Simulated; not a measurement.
# LaNi2Si2 (ThCr2Si2 type): a single-point run

Wanted: a converged single-point run for LaNi2Si2 (ThCr2Si2 type), and a check of what comes out. The structure is shown as the input types it.

Computed with an electronic-structure code (DFT PBE, scalar-relativistic, plane waves, PAW, unless a step's input says otherwise).

## Step 1: The starting structure

The structure is tetragonal, space group I4/mmm (No. 139). Conventional cell: a = 4.119 Å, b = 4.119 Å, c = 9.690 Å, α = 90.00°, β = 90.00°, γ = 90.00°. La (site symmetry 4/mmm) has 8 Ni at 3.18 Å and 10 Si at 3.18 to 3.56 Å as nearest neighbours. Around Ni (site symmetry -4m2) lie 4 Si at 2.35 Å. Si (site symmetry 4mm) has 4 Ni at 2.35 Å and 1 Si at 2.58 Å and 4 La at 3.18 Å as nearest neighbours.

Structure file:

```xyz
5
Lattice="-2.0595 2.0595 4.8452 2.0595 -2.0595 4.8452 2.0595 2.0595 -4.8452" Properties=species:S:1:pos:R:3 pbc="T T T"
La    0.0000    0.0000    0.0000
Ni    0.0000    2.0595    2.4226
Ni    2.0595    0.0000    2.4226
Si    0.0000    0.0000    3.5574
Si    0.0000    0.0000    6.1330
```

## Step 2: The run

input.yaml

```yaml
crystal:
  lattice:
    - [-2.0595336097, 2.0595336097, 4.8452063868]
    - [2.0595336097, -2.0595336097, 4.8452063868]
    - [2.0595336097, 2.0595336097, -4.8452063868]
  atoms:
    - { symbol: La, position: [0.0, 0.0, 0.0] }
    - { symbol: Ni, position: [0.75, 0.25, 0.5], spin: 0.8 }
    - { symbol: Ni, position: [0.25, 0.75, 0.5], spin: 0.8 }
    - { symbol: Si, position: [0.3671033456, 0.3671033456, 0.0] }
    - { symbol: Si, position: [0.6328966544, 0.6328966544, 0.0] }
basis:
  ecutwfc: "120 eV"
  ecutrho_ratio: 4
kpoints:
  mp_grid: { grid: [10, 10, 10] }
hamiltonian:
  xc: pbe
scf:
  occupations: { method: gaussian, width: 0.05 }
  max_iter: 75
output:
  forces: true
  stress: true
magnetization:
  spin_polarized: true
```

The run is started by

```sh
$ dft run input.yaml --threads 4 --pin off --max-ram 8192MiB --backend cpu --events-out ev --progress --plain --runs-dir out
```

**Question.** How will this run end, and is anything wrong with its input?

This run ends as converged, with warnings (cutoff below recommended, seeded moment not kept). It gives a pressure of -112 GPa, which is large.

The suspect setting: basis.ecutwfc is 120 eV. The cutoff lies far under what these potentials need. The potentials' recommended cutoff is 420 eV.

To check: set basis.ecutwfc to 420.

Of two timed runs behind this (inputs of 5 atoms), the shorter needed 5.3 s of wall time and the longer 57 s, on 4 threads of Arm Neoverse V1. The hosts were shared with other jobs. The program was a development build.
